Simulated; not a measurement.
Relaxing rhenium (diamond)

Theory: DFT, revPBE, plane waves (420 eV) with PAW, scalar-relativistic. The PAW files were generated under PBE, with cores re-solved for the functional.

k-point mesh 10×10×10, Fermi-Dirac smearing 0.1 eV, no spin polarisation. Cell and atoms relax.

Starting structure:

```yaml
crystal:
  lattice:
    - [0.00000, 2.70824, 2.70824]
    - [2.70824, 0.00000, 2.70824]
    - [2.70824, 2.70824, 0.00000]
  atoms:
    - { symbol: Re, position: [0.12500, 0.12500, 0.12500] }
    - { symbol: Re, position: [0.87500, 0.87500, 0.87500] }
```

Problem. The pressure at the start is 31.7 GPa. By how much does the volume change?

Solution. From 19.86 to 22.79 Å³ per atom, 14.7 %. The final cell has a = 5.670 Å.

Problem. How much energy does the relaxation gain?

Solution. 257.4 meV per atom.

Time and hardware: the revPBE relaxation behind this (2 atoms in its input) took 12 s of wall time on 2 threads of Intel Xeon Platinum 8259CL (Skylake/Cascade Lake). The host was shared, and the program was a development build.
